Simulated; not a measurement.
Single point with PBE, no spin polarisation. Cutoff 420 eV, PAW datasets, 5×5×3 (shifted by 0, 0, 0.5 steps) k mesh, fermi-dirac filling (width 0.1 eV).

Computed maps in the lattice plane spanned by a (left to right, 4.58 Å, 14 points from zero) and c (bottom to top, 7.24 Å, 22 points from zero), 90° apart, at height 0.706 along b. The fields are smooth PAW ones with compensation charges, not the true ones near nuclei.

Valence density. Digits on a logarithmic scale: 0 up to 0.03 e/Å³, each further digit a factor of 1.6, 9 from 1.3 e/Å³ up:
```
32211111223444
32111111223443
32211122233444
33333333334444
43445654444444
44468986544444
34589998544333
34599999643333
23589998533222
23468886432212
22345554322111
22344443322222
33445554322222
34566665432223
45689986532223
45799997543223
46899998643223
46799997543223
45689986543333
44567765433333
33445544333444
33333332233444
```

ELF. Ten even steps from '0' (0.00) to '9' (0.58):
```
32111111123333
32100001134444
53211111245676
65333333457888
76433333468888
76332123368888
65320002357777
54310001345555
33320002344433
23232223332222
22333333322222
23455554322222
45788887532223
58876678853234
78654456963234
87520026884225
87510015784225
88620026884224
79753357973334
58976779953334
46899998533333
33456654333333
```

Problem. The cell is Zn$_{3}$Sb$_{2}$. Which atoms lie within 0.2 Å of this plane, and where (fractions of a and c)?

Solution. Zn at (0.36, 0.64), Sb at (0.30, 0.22). The whole cell:
```xyz
5
Lattice="4.5806 -0.0008 0.0003 -2.2910 3.9674 0.0005 0.0004 0.0011 7.2417" Properties=species:S:1:pos:R:3 pbc="T T T"
Zn    0.0251    2.8003    4.6301
Zn    2.3304    1.3167    2.7884
Sb   -0.1484    2.6272    1.6214
Sb    2.2452    1.3873    5.5434
Zn    4.5297    0.0473    0.1223
```

Origin: a known structure type with other elements, at an estimated volume, so it need not be a known compound. Caveats: the k mesh is coarse if the cell is a metal.

Cost: the run behind this (5 atoms in its input) took 74 s of wall time on one thread (processor not recorded). The program was a development build.
